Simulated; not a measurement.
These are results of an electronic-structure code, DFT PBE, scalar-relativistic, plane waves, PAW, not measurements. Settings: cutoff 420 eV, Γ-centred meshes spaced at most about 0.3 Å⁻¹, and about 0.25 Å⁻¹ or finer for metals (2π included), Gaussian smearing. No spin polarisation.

Temperature and zero-point effects are left out.

Problem. Order these relaxed structures of SnGeP6 by energy, lowest first, with the energy over the lowest of them.
A.

```
CELL_PARAMETERS angstrom
6.09749 -3.56177 0.00000
6.09749 3.56177 0.00000
-0.92136 0.00000 4.10250
ATOMIC_POSITIONS crystal
Sn 0.32232 0.32232 0.71466
Ge 0.68148 0.68148 0.21355
P 0.82390 0.31690 0.87534
P 0.68668 0.16995 0.12918
P 0.17097 0.17097 0.07640
P 0.31690 0.82390 0.87534
P 0.16995 0.68668 0.12918
P 0.82778 0.82778 0.89233
```

B.

```
CELL_PARAMETERS angstrom
3.59541 0.00000 0.00000
-1.79770 3.11371 0.00000
0.00000 0.00000 16.66660
ATOMIC_POSITIONS crystal
Sn 0.00000 0.00000 0.09803
Ge 0.00000 0.00000 0.25946
P 0.00000 0.00000 0.55147
P 0.66667 0.33333 0.61908
P 0.33333 0.66667 0.73069
P 0.00000 0.00000 0.79830
P 0.33333 0.66667 0.32506
P 0.33333 0.66667 0.01791
```

C.

```
CELL_PARAMETERS angstrom
3.64474 2.10429 3.48637
-3.64474 2.10429 3.48637
0.00000 -4.20858 3.48637
ATOMIC_POSITIONS crystal
Sn 0.75386 0.75386 0.75386
Ge 0.23685 0.23685 0.23685
P 0.28662 0.28662 0.76197
P 0.24145 0.69982 0.69982
P 0.28662 0.76197 0.28662
P 0.76197 0.28662 0.28662
P 0.69982 0.69982 0.24145
P 0.69982 0.24145 0.69982
```

D.

```
CELL_PARAMETERS angstrom
7.01578 0.00000 0.00000
-3.50789 6.07584 0.00000
0.00000 0.00000 8.67340
ATOMIC_POSITIONS crystal
Sn 0.33333 0.66667 0.83302
Sn 0.66667 0.33333 0.16698
Ge 0.33333 0.66667 0.37168
Ge 0.66667 0.33333 0.62832
P 0.17046 0.34091 0.54709
P 0.34091 0.17046 0.45291
P 0.82954 0.17046 0.45291
P 0.65909 0.82954 0.54709
P 0.82954 0.65909 0.45291
P 0.17046 0.82954 0.54709
P 0.66188 0.83094 0.04039
P 0.83094 0.66188 0.95961
P 0.16906 0.83094 0.04039
P 0.16906 0.33812 0.04039
P 0.33812 0.16906 0.95961
P 0.83094 0.16906 0.95961
```

Solution. C (0 meV/atom), A (94 meV/atom), D (113 meV/atom), B (129 meV/atom). Forms: C R3m; A Cm; D P-3m1; B P3m1. Counting P atoms around Ge and Sn (those within 1.25 times the shortest such distance or 1.15 times the sum of covalent radii; a plus sign parts nearer from farther groups): C has Sn 3+3, Ge 3+3; A has Sn 4, Ge 3+1; D has Sn 3+3, Ge 3; B has Sn 3, Ge 3. C holds P–P units of three or more atoms (shortest 2.24 Å); A holds P–P units of three or more atoms (shortest 2.20 Å); D holds P–P units of three or more atoms (shortest 2.17 Å); B holds P–P nets (shortest 2.36 Å). All come from invented guesses.

The k mesh leaves some 4 meV/atom of noise in the energy of each metallic cell. No dispersion correction is applied, so the spacing and binding between layers, chains or molecules are poorly described (P3m1), and this can change margins and order among such cells. Cells relaxed within their symmetry can be saddle points. Some candidate types were left out of the draw beforehand, so a known form may be missing.
